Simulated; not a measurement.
## Guessed and relaxed cells of MgFeCl₂

The guess for MgFeCl₂ was made by a generator: Mg between sheets of the FeBr2 type, stage 1 (R-3m, No. 166) (host FeCl2; sites filled 1 of 1). A sheet's type names the database crystal that the layer was cut from. Its size is a rough estimate.

start.cif

```cif
data_structure
_symmetry_space_group_name_H-M 'R-3m:H'
_symmetry_Int_Tables_number 166
_cell_length_a 3.4923
_cell_length_b 3.4923
_cell_length_c 15.2424
_cell_angle_alpha 90.000
_cell_angle_beta 90.000
_cell_angle_gamma 120.000
_cell_volume 160.99
loop_
_atom_site_label
_atom_site_type_symbol
_atom_site_symmetry_multiplicity
_atom_site_Wyckoff_symbol
_atom_site_fract_x
_atom_site_fract_y
_atom_site_fract_z
_atom_site_occupancy
Mg1 Mg 3 a 0.00000 0.00000 0.00000 1
Fe1 Fe 3 b 0.66667 0.33333 0.83333 1
Cl1 Cl 6 c 0.00000 0.00000 0.73883 1
```

These are results of DFT PBE, scalar-relativistic, plane waves, PAW, not measurements. Cutoff 420 eV, Gaussian smearing, Γ-centred meshes. Cell and atoms relax first on a coarse mesh and then on a finer one. In between, the cell is made exact in the group found at 0.06 Å. In metals the finer mesh still leaves noise of several meV/atom or more. The steps can't lower the symmetry of their start. Collinear spin, starting moments Fe 4.0 μB.

end.cif

```cif
data_structure
_symmetry_space_group_name_H-M 'R-3m:H'
_symmetry_Int_Tables_number 166
_cell_length_a 4.0520
_cell_length_b 4.0520
_cell_length_c 14.7322
_cell_angle_alpha 90.000
_cell_angle_beta 90.000
_cell_angle_gamma 120.000
_cell_volume 209.48
loop_
_atom_site_label
_atom_site_type_symbol
_atom_site_symmetry_multiplicity
_atom_site_Wyckoff_symbol
_atom_site_fract_x
_atom_site_fract_y
_atom_site_fract_z
_atom_site_occupancy
Mg1 Mg 3 a 0.00000 0.00000 0.00000 1
Fe1 Fe 3 b 0.66667 0.33333 0.83333 1
Cl1 Cl 6 c 0.00000 0.00000 0.75944 1
```

The symmetry stays R-3m (No. 166). The volume per atom grows by 30.1 %, from 13.4 to 17.5 Å³. The shortest distance goes from 2.30 Å (Mg–Cl) to 2.58 Å (Fe–Cl). The ratio c/a of the conventional cell changes by a factor of 0.83. The energy falls by about 0.47 eV/atom (the start's value is from the coarse mesh).

```yaml
Volume_per_atom: 17.46 Å³
Density: 3.59 g/cm³
Energy_over_the_elements: −0.22 eV/atom
Gap_on_the_12×12×12_mesh_of_the_4-atom_cell: 0 eV (a metal)
Net_moment_per_atom: 0.53 μB
Moment_by_site: Fe 2.3 μB
```

Energies over the elements count from the elements' standard structures at the same level (Cl₂ as a molecule), with no fitted energy shifts. It lies below the elements, which doesn't yet make it stable against other compounds or structures.

The last run used collinear spin and Gaussian smearing of 0.10 eV. In such compounds of Fe a zero gap at this level may well be an artefact, since no Hubbard U is applied. Another magnetic order may lie lower. Symmetry constrained the relaxation, so the result can be a saddle point. In all, the 3 runs took 9.8 min on 1 thread of Intel(R) Xeon(R) Processor @ 2.50GHz (Skylake/Cascade Lake) (shared host).
